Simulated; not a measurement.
Computed with DFT PBE, scalar-relativistic, plane waves, PAW. Cutoff 420 eV, Γ-centred meshes of about 0.25 Å⁻¹ or finer for metals and 0.3 Å⁻¹ for insulators (2π included), Gaussian smearing. No spin polarisation.

Structures of AlAs₄, relaxed with PBE:

A.

```
Al As
1.0
     3.84311    0.00000    0.00000
    -1.92155    3.32823    0.00000
     0.00000    0.00000   20.40225
Al As
2 8
Direct
  0.33333 0.66667 0.04289
  0.66667 0.33333 0.95711
  0.66667 0.33333 0.08913
  0.33333 0.66667 0.91087
  0.00000 0.00000 0.26597
  0.33333 0.66667 0.33050
  0.66667 0.33333 0.46785
  0.33333 0.66667 0.53215
  0.00000 0.00000 0.73403
  0.66667 0.33333 0.66950
```

B.

```
Al As
1.0
     5.34759    0.00000    0.00000
     0.00000    5.38133    0.00000
    -1.55401    0.00000    7.59281
Al As
2 8
Cartesian
  -0.7770 2.6907 3.7964
  0.0000 0.0000 0.0000
  3.0450 1.6772 5.7234
  1.0891 0.8220 4.4142
  0.7486 3.7041 1.8694
  2.7044 4.5593 3.1786
  3.8220 1.0135 1.9270
  1.8661 1.8686 0.6178
  -0.0284 4.3679 5.6659
  1.9274 3.5127 6.9750
```

C.

```
Al As
1.0
     2.39371   -5.33022    0.00000
     2.39371    5.33022    0.00000
     0.00000    0.00000    9.14081
Al As
2 8
Direct
  0.50000 0.50000 0.00000
  0.00000 0.00000 0.50000
  0.21129 0.50213 0.38584
  0.49787 0.78871 0.61416
  0.50213 0.21129 0.61416
  0.78871 0.49787 0.38584
  0.00213 0.71129 0.88584
  0.28871 0.99787 0.11416
  0.71129 0.00213 0.11416
  0.99787 0.28871 0.88584
```

With PBE the energies per atom relative to A are: B +42 meV, C +83 meV.

Question: What do the differences become with r2SCAN (500 eV) at these PBE geometries?

Answer: The order stays A < B < C.

```csv
cell,group,"coarse PBE screen (meV/atom, to 10)","PBE, fine mesh (meV/atom)",r2SCAN at the PBE cell (meV/atom),r2SCAN pressure (GPa),gap PBE (eV),gap r2SCAN (eV)
A,P-3m1,0,0,0,-1.6,0.00,0.00
B,P2_1/c,20,42,53,-2.0,0.00,0.00
C,Ccce,70,83,89,-1.6,0.00,0.00
```

Energies count from A, gaps are read on the mesh, and pressure is positive in compression.

Weakly bound directions are ill-defined at this level, which has no dispersion term (P-3m1, Ccce), and this can change margins and order among such cells. The zero gap of P-3m1 may come from the functional, which often closes small gaps, or the cell may be a true semimetal. With atoms moved at random, A came back. B and C had no clear such test and can be saddle points.

Wall times, where recorded: r2SCAN single point (3 runs, 10 atoms), 1.7 to 2.1 min each on one thread; PBE cell relaxation (3 runs, 10 atoms), 93 s to 13 min each on one thread; PBE phonon run, 17 min on 3 threads. They ran on Arm Neoverse V2. Launch command of the longest: `dft run input.yaml --threads 3 --pin off --max-ram 7680MiB --backend cpu --events-out ev --progress --plain --runs-dir out`. Each time covers all that its run computed. The hosts were shared with other jobs. The program was a development build.
